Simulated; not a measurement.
Start of a relaxation of MgCuC6N6:

```cif
data_structure
_symmetry_space_group_name_H-M 'P 1'
_symmetry_Int_Tables_number 1
_cell_length_a 7.3002
_cell_length_b 7.3002
_cell_length_c 7.3002
_cell_angle_alpha 60.000
_cell_angle_beta 60.000
_cell_angle_gamma 60.000
_cell_volume 275.10
loop_
_atom_site_label
_atom_site_type_symbol
_atom_site_fract_x
_atom_site_fract_y
_atom_site_fract_z
_atom_site_occupancy
Mg1 Mg 0.50000 0.50000 0.50000 1
Cu1 Cu 0.00000 0.00000 0.00000 1
C1 C 0.81432 0.18568 0.18568 1
C2 C 0.18568 0.81432 0.18568 1
C3 C 0.18568 0.18568 0.81432 1
C4 C 0.18568 0.81432 0.81432 1
C5 C 0.81432 0.18568 0.81432 1
C6 C 0.81432 0.81432 0.18568 1
N1 N 0.70099 0.29901 0.29901 1
N2 N 0.29901 0.70099 0.29901 1
N3 N 0.29901 0.29901 0.70099 1
N4 N 0.29901 0.70099 0.70099 1
N5 N 0.70099 0.29901 0.70099 1
N6 N 0.70099 0.70099 0.29901 1
```

The calculation used DFT PBE, scalar-relativistic, plane waves, PAW. Cutoff 420 eV, Gaussian smearing, Γ-centred meshes. Cell and atoms relax first on a coarse mesh and then on a finer one. In between, the cell is made exact in the group found at 0.06 Å. In metals the finer mesh still leaves noise of several meV/atom or more. The steps can't lower the symmetry of their start. Collinear spin, starting moments Cu 1.0 μB.

A guess keeps its type if space group and coordination stay and the shape of the cell changes little (axis ratios within about 15 %, angles within 6°); the volume may change.

Question: Does this structure survive the relaxation?

Answer: It keeps its type. The symmetry stays Fm-3m (No. 225). The volume per atom grows by 8.3 %, from 19.6 to 21.3 Å³. The shortest distance goes from 1.17 Å (C–N) to 1.16 Å (C–N). Counting neighbours within 15 % of an atom's shortest distance, the start has C 1, Cu 6, Mg 6, N 1 and the end C 1, Cu 6, Mg 6, N 1.

Energies over the elements count from the elements' standard structures at the same level (N₂ as a molecule), with no fitted energy shifts.

Question: At what energy does it end?

Answer: +0.49 eV/atom. It can't be a ground state, since the elements alone are lower.

The last run used collinear spin, a 6×6×6 mesh for its 14-atom cell and Gaussian smearing of 0.10 eV. In such compounds of Cu a zero gap at this level may well be an artefact, since no Hubbard U is applied. The reference form of C is held partly by dispersion forces, which this level lacks. Another magnetic order may lie lower. Symmetry constrained the relaxation, so the result can be a saddle point.

Wall-clock times with 14 atoms in the input, where recorded: PBE single point, 17 s; PBE cell relaxation (2 runs), 70 to 75 s each. They ran on one thread of Intel Xeon 6975P-C (Granite Rapids). Launch command: `dft run input.yaml --threads 1 --pin off --max-ram 2560MiB --backend cpu --events-out ev --progress --plain --runs-dir out`. The times give a sense of scale, and aren't a controlled comparison. The hosts were shared, and the program was a development build.
